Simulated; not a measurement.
# Eigenvalues along a path: MgF2 (fluorite type)

```yaml
crystal:
  lattice:
    - [0.00000, 2.49941, 2.49941]
    - [2.49941, 0.00000, 2.49941]
    - [2.49941, 2.49941, 0.00000]
  atoms:
    - { symbol: Mg, position: [0.00000, 0.00000, 0.00000] }
    - { symbol: F, position: [0.25000, 0.25000, 0.25000] }
    - { symbol: F, position: [0.75000, 0.75000, 0.75000] }
```

The cell comes from a relaxation on PAW files under the same functional, begun from a prototype that needn't be the stable phase.

Level of theory: DFT with PBE, scalar-relativistic, in the program; a Γ-centred 11×11×11 k mesh, Fermi–Dirac smearing of 0.08 eV, no spin polarisation. LAPW: all electrons, basis error target 1 meV/atom.

Path points, in fractions of the reciprocal vectors: Γ (0.000, 0.000, 0.000), X (0.500, 0.000, 0.500), U (0.625, 0.250, 0.625), K (0.375, 0.375, 0.750), L (0.500, 0.500, 0.500), W (0.500, 0.250, 0.750). The distance column jumps between branches of the path. Levels in eV from the valence-band top; bands 5 to 13, counted from the lowest band of the run. The gap is 6.17 eV, the pressure 0.07 GPa.

```
# k(1/Å) point b5 b6 b7 b8 b9 b10 b11 b12 b13
0.000 Γ -21.22 -19.45 -2.56 -2.56 -2.56 -0.63 -0.63 -0.63 6.17
0.180 - -21.18 -19.47 -2.60 -2.60 -2.45 -0.89 -0.62 -0.62 6.41
0.359 - -21.09 -19.55 -2.70 -2.70 -2.12 -1.53 -0.58 -0.58 7.04
0.539 - -20.95 -19.66 -2.84 -2.84 -2.35 -1.64 -0.52 -0.52 7.90
0.718 - -20.79 -19.77 -3.16 -2.99 -2.99 -1.07 -0.45 -0.45 8.91
0.898 - -20.64 -19.87 -3.82 -3.12 -3.12 -0.53 -0.39 -0.39 10.00
1.077 - -20.53 -19.94 -4.26 -3.21 -3.21 -0.35 -0.35 -0.14 11.14
1.257 X -20.49 -19.96 -4.41 -3.24 -3.24 -0.33 -0.33 0.00 11.33
1.320 - -20.49 -19.97 -4.40 -3.24 -3.24 -0.35 -0.34 0.00 11.34
1.384 - -20.48 -19.98 -4.38 -3.24 -3.21 -0.38 -0.37 -0.01 11.39
1.447 - -20.46 -20.00 -4.35 -3.24 -3.18 -0.44 -0.40 -0.02 11.45
1.511 - -20.44 -20.02 -4.31 -3.23 -3.13 -0.52 -0.46 -0.03 11.53
1.574 - -20.41 -20.05 -4.26 -3.22 -3.07 -0.61 -0.53 -0.05 11.60
1.638 - -20.38 -20.09 -4.19 -3.20 -3.00 -0.72 -0.61 -0.07 11.65
1.701 U -20.34 -20.13 -4.11 -3.17 -2.91 -0.84 -0.70 -0.10 11.66
2.471 K -20.34 -20.13 -4.11 -3.17 -2.91 -0.84 -0.70 -0.10 11.66
2.661 - -20.30 -20.21 -3.84 -3.02 -2.59 -1.24 -1.02 -0.19 11.27
2.852 - -20.50 -20.04 -3.53 -2.75 -2.20 -1.64 -1.39 -0.29 10.36
3.042 - -20.71 -19.87 -3.21 -2.34 -1.98 -1.76 -1.76 -0.40 9.26
3.233 - -20.91 -19.70 -2.94 -2.25 -2.09 -1.83 -1.34 -0.50 8.15
3.423 - -21.07 -19.57 -2.73 -2.43 -2.34 -1.27 -0.97 -0.57 7.16
3.614 - -21.18 -19.48 -2.60 -2.53 -2.51 -0.82 -0.72 -0.62 6.44
3.804 Γ -21.22 -19.45 -2.56 -2.56 -2.56 -0.63 -0.63 -0.63 6.17
3.960 - -21.19 -19.47 -2.56 -2.55 -2.55 -0.74 -0.67 -0.67 6.35
4.115 - -21.12 -19.53 -2.56 -2.50 -2.50 -1.00 -0.77 -0.77 6.86
4.271 - -21.00 -19.63 -2.57 -2.42 -2.42 -1.35 -0.93 -0.93 7.60
4.426 - -20.85 -19.76 -2.57 -2.31 -2.31 -1.70 -1.13 -1.13 8.47
4.582 - -20.67 -19.92 -2.56 -2.17 -2.17 -2.00 -1.35 -1.35 9.40
4.737 - -20.48 -20.09 -2.53 -2.23 -2.00 -2.00 -1.58 -1.58 10.31
4.893 L -20.31 -20.26 -2.49 -2.33 -1.81 -1.81 -1.78 -1.78 11.06
5.020 - -20.31 -20.26 -2.63 -2.51 -1.94 -1.91 -1.50 -1.50 11.10
5.147 - -20.30 -20.26 -2.94 -2.83 -1.97 -1.93 -1.16 -1.14 11.20
5.274 - -20.28 -20.25 -3.25 -3.15 -1.96 -1.93 -0.85 -0.81 11.37
5.401 - -20.26 -20.25 -3.53 -3.43 -1.94 -1.92 -0.58 -0.53 11.58
5.528 - -20.25 -20.24 -3.75 -3.63 -1.92 -1.91 -0.38 -0.31 11.83
5.655 - -20.24 -20.24 -3.88 -3.76 -1.91 -1.91 -0.25 -0.18 12.05
5.782 W -20.24 -20.24 -3.93 -3.80 -1.91 -1.91 -0.21 -0.13 12.15
5.871 - -20.29 -20.18 -4.01 -3.72 -2.22 -1.58 -0.22 -0.12 12.08
5.961 - -20.35 -20.12 -4.12 -3.60 -2.51 -1.26 -0.25 -0.09 11.92
6.051 - -20.40 -20.07 -4.22 -3.48 -2.76 -0.96 -0.28 -0.06 11.74
6.141 - -20.44 -20.03 -4.30 -3.38 -2.96 -0.71 -0.30 -0.04 11.58
6.230 - -20.46 -19.99 -4.36 -3.31 -3.12 -0.50 -0.32 -0.02 11.45
6.320 - -20.48 -19.97 -4.40 -3.26 -3.21 -0.38 -0.33 0.00 11.36
6.410 X -20.49 -19.96 -4.41 -3.24 -3.24 -0.33 -0.33 0.00 11.33
```

The run behind this (3 atoms in its input) took 11 s (wall time) on one thread of Intel Xeon Platinum 8488C (Sapphire Rapids), with a peak memory of 0.37 GiB. Launch command: `dft run input.yaml --threads 1 --pin off --max-ram 3072MiB --backend cpu --events-out ev --progress --plain --runs-dir out`. The host was shared with other jobs. The program was a development build.
